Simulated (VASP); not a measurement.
# LiBr in VASP: one cell, several levels of theory

Aim: gap, levels, forces and stress of rocksalt LiBr, under +2.5 % biaxial strain in the (111) plane, free along [111] at fixed geometry. Runs: PBE, r2SCAN. The results are then set beside those of the unnamed code for the same cell.

Program: VASP 6.6.1. PAW datasets, plane waves. Spin-unpolarised throughout; all numbers are computed.

**1. The structure to begin with**

The cell comes from an earlier relaxation with r2SCAN in another program, then strained, with the atoms relaxed again.

The symmetry is R-3m (No. 166, trigonal); a = 3.971 Å, c = 9.372 Å in the conventional setting, 21.33 Å³ an atom. Near Li stand 6 Br at 2.77 Å; near Br stand 6 Li at 2.77 Å.

Structure file:

```xyz
2
Lattice="-0.0685 2.7396 2.7396 2.7396 -0.0685 2.7396 2.7396 2.7396 -0.0685" Properties=species:S:1:pos:R:3 pbc="T T T"
Li    0.0000    0.0000    0.0000
Br    2.7053    2.7053    2.7053
```

**2. Single point with PBE**

Contents of INCAR:

```
ENCUT = 520.000000
SIGMA = 0.020000
EDIFF = 1.00e-07
GGA = PE
PREC = Accurate
IBRION = -1
ISIF = 2
ISMEAR = -1
NBANDS = 12
NELM = 120
NSW = 0
LASPH = .TRUE.
LCHARG = .FALSE.
LWAVE = .FALSE.
LREAL = .FALSE.
```

Contents of KPOINTS:

```
KPOINTS created by Atomic Simulation Environment
0
Gamma
8 8 8
0 0 0
```

Contents of KPOINTS_OPT:

```
special points
6
Reciprocal
0.0000000000 0.0000000000 0.0000000000 1
0.5000000000 0.0000000000 0.5000000000 1
0.6250000000 0.2500000000 0.6250000000 1
0.3750000000 0.3750000000 0.7500000000 1
0.5000000000 0.5000000000 0.5000000000 1
0.5000000000 0.2500000000 0.7500000000 1
```

Contents of POSCAR:

```
Li Br
 1.0000000000000000
    -0.0684891261000000    2.7395650435999999    2.7395650435999999
     2.7395650435999999   -0.0684891261000000    2.7395650435999999
     2.7395650435999999    2.7395650435999999   -0.0684891261000000
 Li  Br
   1   1
Cartesian
  0.0000000000000000  0.0000000000000000  0.0000000000000000
  2.7053204805500002  2.7053204805500002  2.7053204805499997
```

The run uses the recommended PBE PAW datasets (10 valence electrons a neutral cell).

Run with:

```sh
> mpirun -np 1 vasp_std
```

Printed to the terminal (iteration lines stand in OSZICAR):

```text
POSCAR found type information on POSCAR LiBr
 POSCAR found :  2 types and       2 ions
 LDA part: xc-table for (Slater+PW92), standard interpolation
 POSCAR, INCAR and KPOINTS ok, starting setup
 FFT: planning ... GRIDC
 FFT: planning ... GRID_SOFT
 FFT: planning ... GRID
 WAVECAR not read
 entering main loop
 Start KPOINTS_OPT (optional k-point list driver)
k-point batch [1-6\6]
```

OSZICAR:

```text
N       E                     dE             d eps       ncg     rms          rms(c)
DAV:   1     0.411244925922E+02    0.41124E+02   -0.37395E+03  1560   0.744E+02
DAV:   2    -0.403859028952E+01   -0.45163E+02   -0.42914E+02  1912   0.135E+02
DAV:   3    -0.660286289859E+01   -0.25643E+01   -0.25567E+01  2060   0.333E+01
DAV:   4    -0.666882011718E+01   -0.65957E-01   -0.65926E-01  2188   0.525E+00
DAV:   5    -0.666939790359E+01   -0.57779E-03   -0.57778E-03  2012   0.464E-01    0.192E+00
DAV:   6    -0.663412279490E+01    0.35275E-01   -0.68598E-02  1920   0.119E+00    0.117E+00
DAV:   7    -0.663619483088E+01   -0.20720E-02   -0.41544E-02  2216   0.103E+00    0.440E-01
DAV:   8    -0.663870454518E+01   -0.25097E-02   -0.45430E-03  1888   0.422E-01    0.644E-02
DAV:   9    -0.663870238844E+01    0.21567E-05   -0.11998E-04  1872   0.759E-02    0.278E-02
DAV:  10    -0.663873799290E+01   -0.35604E-04   -0.58165E-05  1860   0.481E-02    0.154E-02
DAV:  11    -0.663873955290E+01   -0.15600E-05   -0.62759E-06  2004   0.140E-02    0.357E-03
DAV:  12    -0.663873953099E+01    0.21910E-07   -0.31119E-07  1864   0.386E-03
   1 F= -.66387395E+01 E0= -.66387395E+01  d E =-.820616E-12
       N       E                     dE             ncg
DAV:   1     0.585315672870E+03   -0.23007E+04      144
DAV:   2     0.331413060862E+03   -0.25390E+03      188
DAV:   3     0.319902635062E+03   -0.11510E+02      208
DAV:   4     0.319751717648E+03   -0.15092E+00      184
DAV:   5     0.319750284666E+03   -0.14330E-02      200
DAV:   6     0.319750266962E+03   -0.17704E-04      188
DAV:   7     0.319750266701E+03   -0.26138E-06      200
DAV:   8     0.319750266696E+03   -0.48736E-08      124
```

The lines after F= are the extra pass for the points of KPOINTS_OPT, at fixed density; their E is not a total energy.

From OUTCAR:

```text
k-points           NKPTS =     65   k-points in BZ     NKDIM =     65   number of bands    NBANDS=     12

   NELECT =      10.0000    total number of electrons

   dimension x,y,z NGX =    30 NGY =   30 NGZ =   30
   dimension x,y,z NGXF=    60 NGYF=   60 NGZF=   60

  energy-cutoff  :      520.00
  volume of cell :       42.66
      direct lattice vectors                 reciprocal lattice vectors
    -0.068489126  2.739565044  2.739565044    -0.175805329  0.180313158  0.180313158
     2.739565044 -0.068489126  2.739565044     0.180313158 -0.175805329  0.180313158
     2.739565044  2.739565044 -0.068489126     0.180313158  0.180313158 -0.175805329

 k-points in reciprocal lattice and weights: KPOINTS created by Atomic Simulation Env
   0.00000000  0.00000000  0.00000000       0.002
   0.12500000  0.00000000  0.00000000       0.012
   0.25000000  0.00000000  0.00000000       0.012
   0.37500000 -0.00000000 -0.00000000       0.012
   0.50000000  0.00000000  0.00000000       0.006
   0.12500000  0.12500000  0.00000000       0.012
   0.25000000  0.12500000 -0.00000000       0.023
   0.37500000  0.12500000  0.00000000       0.023
[... 57 more k-points ...]

 E-fermi :   0.7240

 k-point     1 :       0.0000    0.0000    0.0000
  band No.  band energies     occupation
      1     -44.3074      2.00000
      2     -13.2059      2.00000
      3       0.0742      2.00000
      4       0.0742      2.00000
      5       0.2870      2.00000
      6       4.9783      0.00000
      7      10.4349      0.00000
      8      10.4349      0.00000
      9      11.0266      0.00000
     10      12.2462      0.00000
     11      12.2462      0.00000
     12      12.3196      0.00000

 k-point     2 :       0.1250    0.0000    0.0000
  band No.  band energies     occupation
      1     -44.3072      2.00000
      2     -13.1482      2.00000
      3      -0.4609      2.00000
      4       0.0430      2.00000
      5       0.2217      2.00000
      6       5.4967      0.00000
      7       9.7864      0.00000
      8      10.3044      0.00000
      9      10.6449      0.00000
     10      11.3974      0.00000
     11      11.7243      0.00000
     12      12.6702      0.00000

 k-point     3 :       0.2500    0.0000    0.0000
  band No.  band energies     occupation
      1     -44.3069      2.00000
      2     -13.0026      2.00000
      3      -1.4966      2.00000
      4      -0.0277      2.00000
      5       0.1175      2.00000
      6       6.0509      0.00000
      7       9.2530      0.00000
      8       9.4815      0.00000
      9       9.7356      0.00000
     10      12.2066      0.00000
     11      12.7213      0.00000
     12      13.0795      0.00000

 k-point     4 :       0.3750   -0.0000   -0.0000
  band No.  band energies     occupation
      1     -44.3065      2.00000
      2     -12.8470      2.00000
      3      -2.3301      2.00000
      4      -0.0927      2.00000
      5       0.0236      2.00000
      6       5.9268      0.00000
      7       8.4588      0.00000
      8       8.7335      0.00000
      9      10.8477      0.00000
     10      13.5434      0.00000
     11      13.8455      0.00000
     12      14.4648      0.00000

 k-point     5 :       0.5000    0.0000    0.0000
  band No.  band energies     occupation
      1     -44.3064      2.00000
      2     -12.7792      2.00000
      3      -2.6417      2.00000
      4      -0.1180      2.00000
      5      -0.0132      2.00000
      6       5.7963      0.00000
      7       8.1842      0.00000
      8       8.4733      0.00000
      9      11.5736      0.00000
     10      14.1202      0.00000
     11      15.3818      0.00000
     12      15.6935      0.00000

 k-point     6 :       0.1250    0.1250    0.0000
  band No.  band energies     occupation
      1     -44.3071      2.00000
      2     -13.1256      2.00000
      3      -0.3841      2.00000
      4      -0.1168      2.00000
      5       0.0512      2.00000
      6       5.7596      0.00000
      7       9.6441      0.00000
      8       9.9158      0.00000
      9      10.5265      0.00000
     10      10.8174      0.00000
     11      13.1030      0.00000
     12      13.2696      0.00000

[... the tables of k-points 7 to 65 left out ...]

  Total       -0.1319115     -0.1319115     -0.1319115      0.1177007      0.1177007      0.1177007
  in kB       -4.9537445     -4.9537445     -4.9537445      4.4200769      4.4200769      4.4200769
  external PRESSURE =      -4.9537445 kB  Pullay stress =       0.0000000 kB

 POSITION                                       TOTAL-FORCE (eV/Angst)
 -----------------------------------------------------------------------------------
      0.00000      0.00000      0.00000         0.000000      0.000000     -0.000000
      2.70532      2.70532      2.70532        -0.000000      0.000000      0.000000
 -----------------------------------------------------------------------------------
    total drift:                               -0.000000     -0.000000      0.000000

  FREE ENERGIE OF THE ION-ELECTRON SYSTEM (eV)
  ---------------------------------------------------
  free  energy   TOTEN  =        -6.6387395310 eV

  energy  without entropy=       -6.6387395310  energy(sigma->0) =       -6.63873953
```

Hardware: 1 MPI rank of Intel Xeon Platinum 8488C, shared host.

The levels at the points of KPOINTS_OPT are read from vasprun.xml.

Band energies at the special points (eV, zero at the top of v, the last band that the electrons fill by count):

| point | v−1 | v | c | c+1 |
| --- | --- | --- | --- | --- |
| Γ | -0.21 | 0.00 | 4.69 | 10.15 |
| X | -1.34 | -1.12 | 6.06 | 7.03 |
| U | -1.87 | -1.05 | 6.39 | 8.67 |
| K | -1.87 | -1.05 | 6.39 | 8.67 |
| L | -0.51 | -0.51 | 5.33 | 7.73 |
| W | -2.16 | -1.23 | 7.78 | 8.33 |

PBE gives a direct gap of 4.69 eV at Γ. Pressure: -0.50 GPa; the forces vanish within 0.01 eV/Å.

**3. r2SCAN**

Contents of INCAR:

```
ENCUT = 520.000000
SIGMA = 0.010000
EDIFF = 1.00e-07
ALGO = Normal
METAGGA = R2SCAN
PREC = Accurate
IBRION = -1
ISIF = 2
ISMEAR = 0
NBANDS = 12
NELM = 120
NSW = 0
LASPH = .TRUE.
LCHARG = .FALSE.
LWAVE = .FALSE.
LREAL = .FALSE.
```

KPOINTS is that of step 2.

KPOINTS_OPT is that of step 2.

POSCAR is that of step 2.

Run with:

```sh
> mpirun -np 1 vasp_std
```

Printed to the terminal (iteration lines stand in OSZICAR):

```text
POSCAR found type information on POSCAR LiBr
 POSCAR found :  2 types and       2 ions
 -----------------------------------------------------------------------------
|                                                                             |
|                                                                             |
|     You enforced a specific xc type in the INCAR file but a different       |
|     I HOPE YOU KNOW WHAT YOU ARE DOING!                                     |
|                                                                             |
 -----------------------------------------------------------------------------

 LDA part: xc-table for (None), standard interpolation
 POSCAR, INCAR and KPOINTS ok, starting setup
 FFT: planning ... GRIDC
 FFT: planning ... GRID_SOFT
 FFT: planning ... GRID
 WAVECAR not read
 entering main loop
 Start KPOINTS_OPT (optional k-point list driver)
k-point batch [1-6\6]
```

OSZICAR:

```text
N       E                     dE             d eps       ncg     rms          rms(c)
DAV:   1     0.285224415513E+02    0.28522E+02   -0.38399E+03  1560   0.763E+02
DAV:   2    -0.180357893190E+02   -0.46558E+02   -0.44248E+02  1924   0.140E+02
DAV:   3    -0.207145194666E+02   -0.26787E+01   -0.26707E+01  2084   0.348E+01
DAV:   4    -0.207827612658E+02   -0.68242E-01   -0.68210E-01  2180   0.542E+00
DAV:   5    -0.207833661547E+02   -0.60489E-03   -0.60488E-03  2012   0.478E-01    0.174E+00
DAV:   6    -0.191430249133E+02    0.16403E+01   -0.38473E-01  2000   0.428E+00    0.145E+00
DAV:   7    -0.191433603788E+02   -0.33547E-03   -0.17575E-01  1672   0.247E+00    0.398E-01
DAV:   8    -0.191401029298E+02    0.32574E-02   -0.43259E-02  1724   0.114E+00    0.423E-01
DAV:   9    -0.191390481892E+02    0.10547E-02   -0.41680E-03  1752   0.531E-01    0.415E-02
DAV:  10    -0.191387765719E+02    0.27162E-03   -0.53607E-04  1804   0.183E-01    0.318E-02
DAV:  11    -0.191389464764E+02   -0.16990E-03   -0.11284E-04  1704   0.839E-02    0.130E-02
DAV:  12    -0.191388728727E+02    0.73604E-04   -0.34978E-05  1752   0.403E-02    0.195E-03
DAV:  13    -0.191388769511E+02   -0.40784E-05   -0.56642E-07  1996   0.612E-03    0.176E-03
DAV:  14    -0.191388841197E+02   -0.71686E-05   -0.30052E-07  1708   0.489E-03    0.782E-04
DAV:  15    -0.191388903934E+02   -0.62737E-05   -0.11491E-07  1904   0.342E-03    0.470E-04
DAV:  16    -0.191388927797E+02   -0.23863E-05   -0.25297E-08  1704   0.152E-03    0.172E-04
DAV:  17    -0.191388923929E+02    0.38680E-06   -0.49351E-10   908   0.225E-04    0.186E-05
DAV:  18    -0.191388923504E+02    0.42541E-07   -0.10331E-10   876   0.788E-05
   1 F= -.19138892E+02 E0= -.19138892E+02  d E =-.314869E-29
       N       E                     dE             ncg
DAV:   1     0.557632818221E+03   -0.23284E+04      144
DAV:   2     0.288680782605E+03   -0.26895E+03      180
DAV:   3     0.275385747992E+03   -0.13295E+02      208
DAV:   4     0.275167978764E+03   -0.21777E+00      184
DAV:   5     0.275162526085E+03   -0.54527E-02      212
DAV:   6     0.275162499082E+03   -0.27002E-04      180
DAV:   7     0.275162498677E+03   -0.40539E-06      208
DAV:   8     0.275162498667E+03   -0.10179E-07      160
```

Parts of OUTCAR:

```text
k-points           NKPTS =     65   k-points in BZ     NKDIM =     65   number of bands    NBANDS=     12

   NELECT =      10.0000    total number of electrons

   dimension x,y,z NGX =    30 NGY =   30 NGZ =   30
   dimension x,y,z NGXF=    60 NGYF=   60 NGZF=   60

  energy-cutoff  :      520.00
  volume of cell :       42.66
      direct lattice vectors                 reciprocal lattice vectors
    -0.068489126  2.739565044  2.739565044    -0.175805329  0.180313158  0.180313158
     2.739565044 -0.068489126  2.739565044     0.180313158 -0.175805329  0.180313158
     2.739565044  2.739565044 -0.068489126     0.180313158  0.180313158 -0.175805329

 k-points in reciprocal lattice and weights: KPOINTS created by Atomic Simulation Env
   0.00000000  0.00000000  0.00000000       0.002
   0.12500000  0.00000000  0.00000000       0.012
   0.25000000  0.00000000  0.00000000       0.012
   0.37500000 -0.00000000 -0.00000000       0.012
   0.50000000  0.00000000  0.00000000       0.006
   0.12500000  0.12500000  0.00000000       0.012
   0.25000000  0.12500000 -0.00000000       0.023
   0.37500000  0.12500000  0.00000000       0.023
[... 57 more k-points ...]

 E-fermi :  -0.0127

 k-point     1 :       0.0000    0.0000    0.0000
  band No.  band energies     occupation
      1     -46.0256      2.00000
      2     -14.0511      2.00000
      3      -0.3075      2.00000
      4      -0.3075      2.00000
      5      -0.0879      2.00000
      6       5.5190      0.00000
      7      10.7672      0.00000
      8      10.7672      0.00000
      9      11.3685      0.00000
     10      13.0801      0.00000
     11      13.0801      0.00000
     12      13.1401      0.00000

 k-point     2 :       0.1250    0.0000    0.0000
  band No.  band energies     occupation
      1     -46.0254      2.00000
      2     -13.9908      2.00000
      3      -0.8246      2.00000
      4      -0.3408      2.00000
      5      -0.1559      2.00000
      6       6.0199      0.00000
      7      10.1632      0.00000
      8      10.7192      0.00000
      9      11.1021      0.00000
     10      11.8844      0.00000
     11      12.1778      0.00000
     12      13.4713      0.00000

 k-point     3 :       0.2500    0.0000    0.0000
  band No.  band energies     occupation
      1     -46.0250      2.00000
      2     -13.8388      2.00000
      3      -1.8614      2.00000
      4      -0.4167      2.00000
      5      -0.2660      2.00000
      6       6.5198      0.00000
      7       9.6985      0.00000
      8       9.9363      0.00000
      9      10.2119      0.00000
     10      12.6283      0.00000
     11      13.1568      0.00000
     12      13.8689      0.00000

 k-point     4 :       0.3750   -0.0000   -0.0000
  band No.  band energies     occupation
      1     -46.0247      2.00000
      2     -13.6765      2.00000
      3      -2.7126      2.00000
      4      -0.4869      2.00000
      5      -0.3654      2.00000
      6       6.3313      0.00000
      7       8.8764      0.00000
      8       9.1575      0.00000
      9      11.5205      0.00000
     10      14.2978      0.00000
     11      14.3170      0.00000
     12      14.9610      0.00000

 k-point     5 :       0.5000    0.0000    0.0000
  band No.  band energies     occupation
      1     -46.0246      2.00000
      2     -13.6057      2.00000
      3      -3.0331      2.00000
      4      -0.5145      2.00000
      5      -0.4046      2.00000
      6       6.1818      0.00000
      7       8.5914      0.00000
      8       8.8867      0.00000
      9      12.3996      0.00000
     10      14.8257      0.00000
     11      15.8598      0.00000
     12      16.2249      0.00000

 k-point     6 :       0.1250    0.1250    0.0000
  band No.  band energies     occupation
      1     -46.0253      2.00000
      2     -13.9673      2.00000
      3      -0.7423      2.00000
      4      -0.5002      2.00000
      5      -0.3259      2.00000
      6       6.2804      0.00000
      7       9.9662      0.00000
      8      10.4258      0.00000
      9      10.9557      0.00000
     10      11.2685      0.00000
     11      13.7915      0.00000
     12      13.9769      0.00000

[... the tables of k-points 7 to 65 left out ...]

  Total       -0.3394876     -0.3394876     -0.3394876      0.1400026      0.1400026      0.1400026
  in kB      -12.7489619    -12.7489619    -12.7489619      5.2575950      5.2575950      5.2575950
  external PRESSURE =     -12.7489619 kB  Pullay stress =       0.0000000 kB

 POSITION                                       TOTAL-FORCE (eV/Angst)
 -----------------------------------------------------------------------------------
      0.00000      0.00000      0.00000         0.000000      0.000000      0.000000
      2.70532      2.70532      2.70532        -0.000000     -0.000000     -0.000000
 -----------------------------------------------------------------------------------
    total drift:                               -0.000000     -0.000000      0.000000

  FREE ENERGIE OF THE ION-ELECTRON SYSTEM (eV)
  ---------------------------------------------------
  free  energy   TOTEN  =       -19.1388923504 eV

  energy  without entropy=      -19.1388923504  energy(sigma->0) =      -19.13889235
```

Hardware: 1 MPI rank of Intel Xeon Platinum 8488C, shared host.

The levels at the points of KPOINTS_OPT are read from vasprun.xml.

Near the gap, in eV above the top of the last filled band v; c is the band after it:

| point | v−1 | v | c | c+1 |
| --- | --- | --- | --- | --- |
| Γ | -0.22 | 0.00 | 5.61 | 10.86 |
| X | -1.36 | -1.14 | 6.90 | 7.66 |
| U | -1.88 | -1.07 | 7.17 | 9.46 |
| K | -1.88 | -1.07 | 7.17 | 9.46 |
| L | -0.53 | -0.53 | 6.06 | 8.50 |
| W | -2.18 | -1.24 | 8.66 | 9.20 |

The r2SCAN gap is 5.61 eV, direct at Γ. The pressure is -1.27 GPa; the forces vanish within 0.01 eV/Å.

**4. Results**

| level | gap (eV) | pressure (GPa) | unnamed code: gap (eV) | unnamed code: pressure (GPa) |
| --- | --- | --- | --- | --- |
| PBE | 4.69 | -0.50 | 4.68 | -0.47 |
| r2SCAN | 5.61 | -1.27 | 5.55 | -0.92 |

What this shows: The gap runs from 4.69 eV (PBE) to 5.61 eV (r2SCAN). At this one volume the pressure spans -1.3 GPa (r2SCAN) to -0.5 GPa (PBE): PBE wants the largest cell and r2SCAN the smallest. The two programs agree on the gap within 0.07 eV, far less than the spread between functionals. Datasets and cutoffs are each program's own.

Wall time of the runs with 2 atoms in the input: PBE single point, 27 s; r2SCAN single point, 2.1 min. They ran on one MPI rank of Intel Xeon Platinum 8488C. This isn't a like-for-like benchmark. The machines were shared with other jobs.
